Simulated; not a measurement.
Cd, A15: geometry optimisation

Theory: DFT, LDA (PW92), plane waves (420 eV) with PAW, scalar-relativistic. (PAW data from PBE, frozen cores regenerated.)

k-point mesh 5×5×5, Fermi-Dirac smearing 0.1 eV, no spin polarisation. Cell and atoms relax.

Starting structure:

```
CELL_PARAMETERS angstrom
5.56865 0.00000 0.00000
0.00000 5.56865 0.00000
0.00000 0.00000 5.56865
ATOMIC_POSITIONS crystal
Cd 0.00000 0.00000 0.00000
Cd 0.50000 0.50000 0.50000
Cd 0.25000 0.00000 0.50000
Cd 0.75000 0.00000 0.50000
Cd 0.50000 0.25000 0.00000
Cd 0.50000 0.75000 0.00000
Cd 0.00000 0.50000 0.25000
Cd 0.00000 0.50000 0.75000
```

Task: What cell does the relaxation end in?

Result: Pm-3n with a = 5.448 Å; 20.21 Å³ per atom against 21.59 at the start (-6.4 %).

Task: How much energy does the relaxation gain?

Result: 16.7 meV per atom.

Path of the relaxation (the plane waves are chosen anew near the end, which can shift the energy a little):

```tsv
step	E − E(final) (meV/atom)	V (Å³/atom)	P (GPa)	max force (eV/Å)
0	16.70	21.585	-3.60	0.000
1	3.49	19.622	2.17	0.000
2	-0.13	20.317	-0.34	0.000
3	-0.26	20.213	-0.01	0.000
4	0.00	20.213	0.00	0.000
```

Timing: the run behind this (8 atoms in its input) needed 30 s on 2 threads (processor not recorded). The program was a development build.
